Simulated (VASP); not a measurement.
Runs of VASP 6.6.1 on Lu2Se3. It takes space group P-3m1 (No. 164, trigonal). The conventional cell has a = 4.051 Å, b = 4.051 Å, c = 10.605 Å, α = 90.00°, β = 90.00°, γ = 120.00°. Lu (site symmetry 3m) has 6 Se at 2.71 to 2.99 Å as nearest neighbours. Se (site symmetry 3m) has 3 Lu at 2.71 Å as nearest neighbours. Se (site symmetry -3m) is surrounded by 6 Lu at 2.99 Å. The cell was built by a generator and needn't be a form met in nature.

| level | gap on the mesh (eV) | pressure (GPa) | largest force (eV/Å) |
| --- | --- | --- | --- |
| r2SCAN | 2.36 | -0.7 | 0.14 |
| PBEsol | 1.85 | -2.2 | 0.23 |
| SCAN | 2.32 | (a) | 0.26 |
| LDA | 1.78 | -3.9 | 0.43 |
| PW91 | 1.92 | (b) | 0.02 |

Alike in all rows: task band structure; potentials or basis VASP PAW PBE potentials, release 64 (Lu, Se); no spin polarisation; cell as given; k mesh 6 × 6 × 3; cutoff (eV) 520; smearing fermi-dirac 0.05 eV.

Q: Fill in the values left out.

A: (a) -1.6; (b) 0.2.

Caveats: the PAW data sets were made with another functional, which shifts forces and pressure a little; spin-orbit coupling is left out, which moves the levels of the heavy elements; this functional lacks dispersion, which binds the layers, so the pressure and a relaxed spacing across them are unreliable (some runs).

A k mesh can miss the band edges, and the runs leave out spin-orbit coupling on Lu, Se.

Not every run made on this cell is shown here.

Wall-clock times with 5 atoms in the input: PW91 band structure, 9.3 min; LDA band structure, 9.4 min; PBEsol band structure, 9.7 min; r2SCAN band structure, 33 min; SCAN band structure, 33 min. They ran on one MPI rank of Intel Xeon Platinum 8488C (Sapphire Rapids). Launch command: `mpirun -np 1 vasp_std > vasp.out`. Each time covers all that its run computed. The hosts were shared, so the times are rough.
